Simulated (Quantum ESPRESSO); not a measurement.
# SrO (Fm-3m): zone-centre phonons, part 3 of 5

Which modes does SrO (Fm-3m) have at the zone centre?

Quantum ESPRESSO 7.5; DFT PBE, scalar-relativistic, plane waves, PseudoDojo norm-conserving pseudopotentials.

So far. Step 5 (Linear response at Γ): The acoustic modes at Γ come out as far as 4.8 cm⁻¹ from zero, where they should vanish, a small numerical error; the Born charges miss their sum rule by 1.8e-4 e, which is good. Step 6 (Zone-centre analysis): The rule also moves an optical mode by 0.3 cm⁻¹.

The database entry behind the starting cell differs from later determinations by our own check (about 0.5 % short), so it need not match the best structure at ambient conditions.

### 7. Check by a frozen phonon

The atoms are moved along one mode, by 0.015 Å at most in any Cartesian component, and the restoring forces give its frequency without the response code: a check of the response kernel of this functional.

Input file frozen.in:

```
&CONTROL
  calculation = 'scf'
  prefix      = 'x'
  outdir      = './tmp'
  pseudo_dir  = './pseudo'
  tprnfor     = .true.
/
&SYSTEM
  ibrav       = 2
  celldm(1)   = 9.80994095
  nat         = 2
  ntyp        = 2
  ecutwfc     = 92.0
  occupations = 'fixed'
  nbnd        = 10
/
&ELECTRONS
  conv_thr         = 1.0d-11
  mixing_beta      = 0.7
  electron_maxstep = 100
/
ATOMIC_SPECIES
 Sr     87.6200  Sr.upf
 O      15.9990  O.upf
ATOMIC_POSITIONS crystal
 Sr     0.500839472   0.499160528   0.500215873
 O     -0.004597441   0.004597441  -0.001181573
K_POINTS automatic
 8 8 8 0 0 0
```

Started as:

```bash
$ OMP_NUM_THREADS=1 mpirun -n 4 pw.x -nk 4 -in frozen.in > frozen.out
```

The program printed:

```text
[banner, memory and clock lines left out]
Program PWSCF v.7.5

     G-vector sticks info

     bravais-lattice index     =            2
     lattice parameter (alat)  =       9.8099  a.u.
     unit-cell volume          =     236.0148 (a.u.)^3
     number of atoms/cell      =            2
     number of atomic types    =            2
     number of electrons       =        16.00
     number of Kohn-Sham states=           10
     kinetic-energy cutoff     =      92.0000  Ry
     charge density cutoff     =     368.0000  Ry
     scf convergence threshold =      1.0E-11
     mixing beta               =       0.7000
     number of iterations used =            8  plain     mixing
     Exchange-correlation= PBE
                           (   1   4   3   4   0   0   0)

     celldm(1)=   9.809941  celldm(2)=   0.000000  celldm(3)=   0.000000
     celldm(4)=   0.000000  celldm(5)=   0.000000  celldm(6)=   0.000000

     crystal axes: (cart. coord. in units of alat)
               a(1) = (  -0.500000   0.000000   0.500000 )
               a(2) = (   0.000000   0.500000   0.500000 )
               a(3) = (  -0.500000   0.500000   0.000000 )

     reciprocal axes: (cart. coord. in units 2 pi/alat)
               b(1) = ( -1.000000 -1.000000  1.000000 )
               b(2) = (  1.000000  1.000000  1.000000 )
               b(3) = ( -1.000000  1.000000 -1.000000 )

     PseudoPot. # 1 for Sr read from file:
     ./pseudo/Sr.upf
     Pseudo is Norm-conserving + core correction, Zval = 10.0
     Using radial grid of 1834 points,  6 beta functions with:
                l(1) =   0
                l(2) =   0
                l(3) =   1
                l(4) =   1
                l(5) =   2
                l(6) =   2

     PseudoPot. # 2 for O  read from file:
     ./pseudo/O.upf
     Pseudo is Norm-conserving + core correction, Zval =  6.0
     Using radial grid of  936 points,  5 beta functions with:
                l(1) =   0
                l(2) =   0
                l(3) =   1
                l(4) =   1
                l(5) =   2

     atomic species   valence    mass     pseudopotential
     Sr               10.00    87.62000     Sr( 1.00)
     O                 6.00    15.99900     O ( 1.00)

      2 Sym. Ops. (no inversion) found

   Cartesian axes

     site n.     atom                  positions (alat units)
         1        Sr     tau(   1) = (  -0.5005277   0.4996882   0.5000000  )
         2        O      tau(   2) = (   0.0028895   0.0017079   0.0000000  )

     number of k points=   150

     Number of k-points >= 100: set verbosity='high' to print them.

     Dense  grid:    27989 G-vectors     FFT dimensions: (  45,  45,  45)

     Initial potential from superposition of free atoms

     starting charge      15.9917, renormalised to      16.0000
     Starting wfcs are    9 randomized atomic wfcs +    1 random wfcs

     per-process dynamical memory:    43.7 Mb

     Self-consistent Calculation

     iteration #  1     ecut=    92.00 Ry     beta= 0.70
     Davidson diagonalization with overlap
     ethr =  1.00E-02,  avg # of iterations =  5.8

     total energy              =    -101.44309652 Ry
     estimated scf accuracy    <       0.64588323 Ry

     iteration #  2     ecut=    92.00 Ry     beta= 0.70
     Davidson diagonalization with overlap
     ethr =  4.04E-03,  avg # of iterations =  4.1

     total energy              =    -101.36912165 Ry
     estimated scf accuracy    <       2.18812041 Ry

     iteration #  3     ecut=    92.00 Ry     beta= 0.70
     Davidson diagonalization with overlap
     ethr =  4.04E-03,  avg # of iterations =  3.1

     total energy              =    -101.78037173 Ry
     estimated scf accuracy    <       0.01331174 Ry

     iteration #  4     ecut=    92.00 Ry     beta= 0.70
     Davidson diagonalization with overlap
     ethr =  8.32E-05,  avg # of iterations =  2.5

     total energy              =    -101.78332956 Ry
     estimated scf accuracy    <       0.00092845 Ry

     iteration #  5     ecut=    92.00 Ry     beta= 0.70
     Davidson diagonalization with overlap
     ethr =  5.80E-06,  avg # of iterations =  4.3

     total energy              =    -101.78341951 Ry
     estimated scf accuracy    <       0.00010432 Ry

     iteration #  6     ecut=    92.00 Ry     beta= 0.70
     Davidson diagonalization with overlap
     ethr =  6.52E-07,  avg # of iterations =  2.3

     total energy              =    -101.78343318 Ry
     estimated scf accuracy    <       0.00000869 Ry

     iteration #  7     ecut=    92.00 Ry     beta= 0.70
     Davidson diagonalization with overlap
     ethr =  5.43E-08,  avg # of iterations =  3.7

     total energy              =    -101.78343654 Ry
     estimated scf accuracy    <       0.00000259 Ry

     iteration #  8     ecut=    92.00 Ry     beta= 0.70
     Davidson diagonalization with overlap
     ethr =  1.62E-08,  avg # of iterations =  1.0

     total energy              =    -101.78343625 Ry
     estimated scf accuracy    <       0.00000116 Ry

     iteration #  9     ecut=    92.00 Ry     beta= 0.70
     Davidson diagonalization with overlap
     ethr =  7.28E-09,  avg # of iterations =  2.0

     total energy              =    -101.78343636 Ry
     estimated scf accuracy    <       0.00000007 Ry

     iteration # 10     ecut=    92.00 Ry     beta= 0.70
     Davidson diagonalization with overlap
     ethr =  4.45E-10,  avg # of iterations =  3.1

     total energy              =    -101.78343638 Ry
     estimated scf accuracy    <          7.6E-10 Ry

     iteration # 11     ecut=    92.00 Ry     beta= 0.70
     Davidson diagonalization with overlap
     ethr =  4.75E-12,  avg # of iterations =  3.7

     total energy              =    -101.78343638 Ry
     estimated scf accuracy    <          1.0E-11 Ry

     iteration # 12     ecut=    92.00 Ry     beta= 0.70
     Davidson diagonalization with overlap
     ethr =  1.00E-13,  avg # of iterations =  3.1

     End of self-consistent calculation

     Number of k-points >= 100: set verbosity='high' to print the bands.

     highest occupied, lowest unoccupied level (ev):     7.7221   11.0571

!    total energy              =    -101.78343638 Ry
     estimated scf accuracy    <          2.2E-12 Ry

     The total energy is the sum of the following terms:
     one-electron contribution =     -16.60419862 Ry
     hartree contribution      =      16.97446014 Ry
     xc contribution           =     -25.26298551 Ry
     ewald contribution        =     -76.89071238 Ry

     convergence has been achieved in  12 iterations

     Forces acting on atoms (cartesian axes, Ry/au):

     atom    1 type  1   force =     0.00124434    0.00073365    0.00000000
     atom    2 type  2   force =    -0.00124434   -0.00073365   -0.00000000

     Total force =     0.002043     Total SCF correction =     0.000000

     XML data file, charge density, pseudopotentials, collected wavefunctions
```

The job ended after 32 s (4 MPI ranks of Arm Neoverse V1, shared host; 2.1 min of CPU time).

This step gave:

```yaml
gap_on_the_k_mesh: 3.335 eV
frequency_from_the_forces: 190.3 cm⁻¹
frequency_from_linear_response: 190 cm⁻¹
```

The forces give 190.3 cm⁻¹ against 190.0 cm⁻¹ from linear response after the sum rule and 190.3 cm⁻¹ before it.

### 8. Modes along a direction of q (1 0 0)

A longitudinal polar mode sets up a macroscopic field that stiffens it; the term hangs on the direction from which q goes to zero.

Input file dynmat.in:

```
&INPUT
  fildyn = 'g.dyn'
  asr    = 'simple'
  fileig = 'dynmat.eig'
  q(1)   = 1.0
  q(2)   = 0.0
  q(3)   = 0.0
/
```

Started as:

```bash
$ dynmat.x -in dynmat.in > dynmat.out
```

The program printed:

```text
[banner, memory and clock lines left out]
Program DYNMAT v.7.5

     Reading Dynamical Matrix from file g.dyn
     ...Force constants read
     ...epsilon and Z* read

     Polarizability (A^3 units)
     multiply by 0.519661 for Clausius-Mossotti correction
         7.717593    0.000000   -0.000000
         0.000000    7.717593   -0.000000
        -0.000000   -0.000000    7.717593

     IR activities are in (D/A)^2/amu units

# mode   [cm-1]    [THz]      IR
    1     -0.00   -0.0000    0.0000
    2      0.00    0.0000    0.0000
    3      0.00    0.0000    0.0000
    4    189.99    5.6956   10.1351
    5    189.99    5.6956   10.1351
    6    447.11   13.4041   10.1351
```

It took 0.45 s on 1 thread.

Numbers from this step:

```
highest mode moved by the LO-TO term : 447.1 cm⁻¹
```

Zone-centre frequencies as printed; negative means imaginary. Modes:

| mode | frequency (cm⁻¹) |
| --- | --- |
| 1 | 0 |
| 2 | 0 |
| 3 | 0 |
| 4 | 190 |
| 5 | 190 |
| 6 | 447.1 |

The field moves one mode, from 190 to 447 cm⁻¹; the others stay.

### 9. Self-consistent run for the response, volume × 0.94

Bonds stiffen under compression, so frequencies follow the volume; the atoms are not relaxed anew.

Input file scf.in:

```
&CONTROL
  calculation = 'scf'
  prefix      = 'x'
  outdir      = './tmp'
  pseudo_dir  = './pseudo'
  tprnfor     = .true.
  tstress     = .true.
/
&SYSTEM
  ibrav       = 2
  celldm(1)   = 9.60968188
  nat         = 2
  ntyp        = 2
  ecutwfc     = 92.0
  occupations = 'fixed'
  nbnd        = 10
/
&ELECTRONS
  conv_thr         = 1.0d-12
  mixing_beta      = 0.7
  electron_maxstep = 100
/
ATOMIC_SPECIES
 Sr     87.6200  Sr.upf
 O      15.9990  O.upf
ATOMIC_POSITIONS crystal
 Sr     0.500000000   0.500000000   0.500000000
 O      0.000000000   0.000000000   0.000000000
K_POINTS automatic
 8 8 8 0 0 0
```

Started as:

```bash
$ OMP_NUM_THREADS=1 mpirun -n 4 pw.x -nk 4 -in scf.in > scf.out
```

The program printed:

```text
[banners, grids, parts of the stress and lines that vanish by symmetry left out]
[banner, memory and clock lines left out]
Program PWSCF v.7.5

[...]
kinetic-energy cutoff     =      92.0000  Ry
     charge density cutoff     =     368.0000  Ry
     scf convergence threshold =      1.0E-12
[...]
Exchange-correlation= PBE
                           (   1   4   3   4   0   0   0)
[...]
48 Sym. Ops., with inversion, found
[...]
number of k points=    29
[...]
End of self-consistent calculation
[...]
highest occupied, lowest unoccupied level (ev):     8.4082   11.7124
!    total energy              =    -101.78071674 Ry
[...]
convergence has been achieved in  14 iterations
[...]
atom    1 type  1   force =     0.00000000    0.00000000   -0.00000000
     atom    2 type  2   force =     0.00000000    0.00000000    0.00000000
     Total force =     0.000000     Total SCF correction =     0.000000
[...]
total   stress  (Ry/bohr**3)                   (kbar)     P=       60.34
[...]
XML data file, charge density, pseudopotentials, collected wavefunctions
```

It took 8.8 s on 4 MPI ranks.

Read from the output:

```
volume per atom   : 16.44 Å³
pressure          : 6.034 GPa
gap on the k-mesh : 3.304 eV
```

(Part 3 of 5 ends here.)

[Host names and launcher messages were left out of these logs when they were recorded.]

[Logs are printed without paths, hosts, clocks, repeated set-up lines and the standing remarks that a program may print on its own settings, such as how far it seeks lower states.]

[Hosts, paths, dates, database ids (printed as entryN), source tags and the programs' standing remarks are cut or masked in the printed files.]
